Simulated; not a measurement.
The calculation used DFT PBE, scalar-relativistic, plane waves, PAW. Settings: cutoff 420 eV, Γ-centred meshes spaced at most about 0.3 Å⁻¹, and about 0.25 Å⁻¹ or finer for metals (2π included), Gaussian smearing. No spin polarisation.

These are static total energies at zero pressure.

Compare these two cells of ScIn3SbP, each relaxed at this level.

A.

```xyz
6
Lattice="5.7193 0.0000 0.0000 -2.8596 4.9531 0.0000 0.0000 0.0000 5.5091" Properties=species:S:1:pos:R:3 pbc="T T T"
Sc    0.0000    0.0000    0.0000
In    2.8596    0.0195    2.7545
In    4.2726    2.4668    2.7545
In    1.4467    2.4668    2.7545
Sb    0.0000    3.3020    0.0000
P     2.8596    1.6510    0.0000
```

B.

```xyz
6
Lattice="3.9519 0.0000 0.0000 0.0000 3.9519 0.0000 0.0000 0.0000 11.4489" Properties=species:S:1:pos:R:3 pbc="T T T"
Sc    1.9759    1.9759    5.7245
In    0.0000    0.0000    2.7047
In    0.0000    0.0000    8.7442
In    1.9759    1.9759    0.0000
Sb    0.0000    0.0000    5.7245
P     0.0000    0.0000    0.0000
```

Question: Which form is favoured at zero pressure, and by what margin per atom?

Answer: B is lower, by 181 meV/atom. A has space group P-6m2 (No. 187), 26.0 Å³/atom and no gap on its mesh; B has space group P4/mmm (No. 123), 29.8 Å³/atom and no gap. Counting P or Sb atoms around In and Sc (for each partner element, those within 1.25 times its shortest distance or 1.15 times the sum of covalent radii, where it is the nearest in units of that sum or under 1.3; a slash parts the counts of unlike sites), A has Sc 6, In 4 and B has Sc 4, In 2/4. The lower one is the more open, so pressure narrows the difference. Even the lower one lies +0.03 eV/atom against the reference forms of the elements (uncorrected), so neither is stable at this level. In A, Sc is surrounded by 3 P at 3.30 Å and 3 Sb at 3.30 Å; In has 4 In at 2.83–2.89 Å, 2 P at 3.20 Å and 2 Sb at 3.22 Å; Sb is surrounded by 6 In at 3.22 Å, 3 P at 3.30 Å and 3 Sc at 3.30 Å; P has 6 In at 3.20 Å, 3 Sb at 3.30 Å and 3 Sc at 3.30 Å. In B, Sc has 4 Sb at 2.79 Å; In on a site of symmetry 4mm is surrounded by 1 P at 2.70 Å and 1 Sb at 3.02 Å; Sb is surrounded by 4 Sc at 2.79 Å and 2 In at 3.02 Å; around P lie 6 In at 2.70–2.79 Å; 1 more site not described. Both come from invented guesses.

Spin–orbit coupling, which can matter for Sb, is left out. Cells relaxed within their symmetry can be saddle points.
